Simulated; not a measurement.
input.yaml

```yaml
crystal:
  lattice:
    - [4.9638687425, 0.0, 0.0]
    - [-2.4819343713, 4.2988364321, 0.0]
    - [0.0, 0.0, 16.3929491536]
  atoms:
    - { symbol: Rb, position: [1.0, 0.0, 1.0] }
    - { symbol: Rb, position: [1.0, 0.0, 0.5] }
    - { symbol: Rb, position: [0.3333333333, 0.6666666667, 0.25] }
    - { symbol: Rb, position: [0.6666666667, 0.3333333333, 0.75] }
hamiltonian:
  xc: lda
  pseudopotentials:
    kind: paw
    paw:
      Rb: "pseudopotentials/Rb.paw"
basis:
  ecutwfc: 420
  fft_grid_basis: typed
kpoints:
  mp_grid: { grid: [9, 9, 3], shift: [0, 0, 0] }
magnetization:
  spin_polarized: false
scf:
  occupations: { method: fermi_dirac, width: 0.1 }
  lower_state_search: "off"
output:
  stress: true
  write_density: true
  write_potential: true
  elf: true
  volumetric_format: npy
```

and its output:

```
Warning: the record states the generating functional pbe (its physics header spells it `PBE`), which answers neither for hamiltonian.xc's functional nor for the lda family's — results may be inconsistent (PPs are generated against a specific XC)
Engine: dft, x86_64-unknown-linux-gnu
Pseudopotentials: kind: paw
Pseudopotential: Rb, paw, valence charge 9, recommended cutoff 420 eV (normal) 
Functional definition: SPW92
  exchange = slater_x
  correlation = pw_c
Crystal: 4 atoms, lattice volume = 349.807 Å³
Basis set: ecut = 420 eV, 6853 PW (Γ)
Bands: 22, of which v1, the nominal top of the filled ones, is band 18 counted from 1 (17 counted from 0)
Symmetry: 24 space group operations
Space group: P63/mmc (ITA 194), of the structure as read, at distance tolerance 7.0e-5 Å
k-points: 24 of 243
Non-local potential: Rb, projectors of the file, l = 0: 3, l = 1: 2, l = 2: 2
PAW form: soft (Blöchl's): semilocal exchange-correlation on the pseudo side does not see the compensation charge
PAW frozen core: Rb, regenerated for the run's functional, and the local potential with it (the file was generated under x = pbe(κ = 0.804, μ = 0.2195149727645171), c = pbe(β = 0.06672455060314922))
PAW one-centre angular grid: Rb, 110 points (default); XC on 64 Gauss nodes
Initial density: superposition of atomic densities (neutral atoms: chi_scale 0, normalization atom), corrected by the library's trained network
Initial wavefunctions: pseudopotential atomic-orbital guess
Functional: x = slater, c = lda
SCF iter   1: F=—  HF=-12683.047670 eV  |F-HF|=—  |Δ(HF+E_count)|=         —  Δρ=2.64e-3  dr2=1.00e-2  ethr=1.77e-3  ⟨swp⟩=7.3  Hψ=2536  notcnv=0
SCF iter   2: F=—  HF=-12683.045407 eV  |F-HF|=—  |Δ(HF+E_count)|=   2.26e-3  Δρ=1.36e-3  dr2=3.19e-3  ethr=2.78e-5  ⟨swp⟩=1.9  Hψ=998  notcnv=0
SCF iter   3: F=—  HF=-12683.045684 eV  |F-HF|=—  |Δ(HF+E_count)|=   2.77e-4  Δρ=2.08e-4  dr2=2.60e-4  ethr=8.85e-6  ⟨swp⟩=2.4  Hψ=993  notcnv=0
SCF iter   4: F=—  HF=-12683.045769 eV  |F-HF|=—  |Δ(HF+E_count)|=   8.50e-5  Δρ=9.70e-5  dr2=6.32e-5  ethr=7.22e-7  ⟨swp⟩=2.8  Hψ=999  notcnv=0
SCF iter   5: F=—  HF=-12683.045711 eV  |F-HF|=—  |Δ(HF+E_count)|=   5.80e-5  Δρ=5.48e-5  dr2=1.64e-5  ethr=1.76e-7  ⟨swp⟩=1.8  Hψ=581  notcnv=0
SCF iter   6: F=—  HF=-12683.045710 eV  |F-HF|=—  |Δ(HF+E_count)|=   1.20e-6  Δρ=9.24e-6  dr2=6.54e-7  ethr=4.57e-8  ⟨swp⟩=2.8  Hψ=921  notcnv=0
SCF iter   7: F=-12683.045710 eV  HF=-12683.045710 eV  |F-HF|=1.28e-8  |Δ(HF+E_count)|=   1.24e-7  Δρ=2.06e-6  dr2=3.43e-8  ethr=2.78e-10  ⟨swp⟩=11.9  Hψ=4480  notcnv=0
SCF 1 converged in 7 iterations: F = -12683.045710 eV  dr2 = 3.43e-8
SCF converged after 7 iterations
Free energy (F): -12683.045710 eV
Harris-Foulkes:  -12683.045710 eV  (|F-HF|=1.28e-8)
Internal energy: -12682.927786 eV  (E = F + TS)
E sigma→0 (E₀):  -12682.986748 eV
Entropy (-TS):   -0.117924 eV (-29.481 meV/atom)
Fermi energy:    1.886964 eV
--- Per-component energies (eV) ---
  E_band       = -475.737272
  E_kinetic    = 763.714710
  E_local      = -2820.249506  (includes V_loc(G=0)·N_el)
  E_nonlocal   = 711.779773
  E_hartree    = 782.688042
  E_xc         = -509.484276
  E_vxc        = -536.691166  (∫ρ·V_xc dr)
  E_paw        = -10094.589080  (= ΣΔE_a)
  E_vpaw       = -159.666351  (= ΣTr[D̂ρ^β])
  E_aug_tail   = -0.000006  (compensation charges beyond the density's cutoff)
  E_ewald      = -1517.872479
  E_core_change = 1.085037  (= ΣΔE_core)
  E_smearing   = -0.117924  (= −TS)
  E_closure    = 0.000000  (closes the sum)
  Σ components = -12683.045710   (vs F -12683.045710, Δ=0.00e0)
--- Stress (GPa, compression-positive) ---
       -0.322804      -0.000000      -0.000000
       -0.000000      -0.322804      -0.000000
       -0.000000      -0.000000      -0.332394
  P = ⅓ Tr σ = -0.3260 GPa (-3.260 kbar)
--- Band table (eV; the first three rows and the last of 24) ---
  k-point 0: bands = ["-26.9535", "-26.9514", "-26.9511", "-26.9490", "-11.0934", "-11.0402", "-11.0395", "-10.9978", "-10.9978", "-10.9906", "-10.9906", "-10.9906", "-10.9906", "-10.9849", "-10.9834", "-10.9834", "-0.1510", "0.5351", "0.5357", "1.9393", "2.6018", "4.1595"]
  k-point 1: bands = ["-26.9532", "-26.9524", "-26.9501", "-26.9493", "-11.0863", "-11.0668", "-11.0125", "-10.9968", "-10.9968", "-10.9942", "-10.9942", "-10.9923", "-10.9870", "-10.9870", "-10.9844", "-10.9844", "-0.0712", "0.1630", "1.0182", "1.5613", "2.9900", "3.5765"]
  k-point 2: bands = ["-26.9530", "-26.9510", "-26.9507", "-26.9488", "-11.0890", "-11.0414", "-11.0407", "-11.0079", "-11.0009", "-10.9987", "-10.9984", "-10.9938", "-10.9931", "-10.9930", "-10.9863", "-10.9852", "-0.0222", "0.6556", "0.6561", "2.0804", "2.6350", "4.1617"]
  k-point 23: bands = ["-26.9477", "-26.9477", "-26.9474", "-26.9474", "-11.0688", "-11.0688", "-11.0683", "-11.0591", "-11.0550", "-11.0550", "-11.0447", "-11.0447", "-11.0183", "-11.0131", "-11.0131", "-11.0090", "2.7119", "2.7312", "2.7312", "2.8618", "2.8618", "2.8850"]
```

Timing: the run behind this (4 atoms in its input) took 9 s of wall time on 2 threads of Intel Xeon Platinum 8488C (Sapphire Rapids). The host was shared with other jobs. The program was a development build.
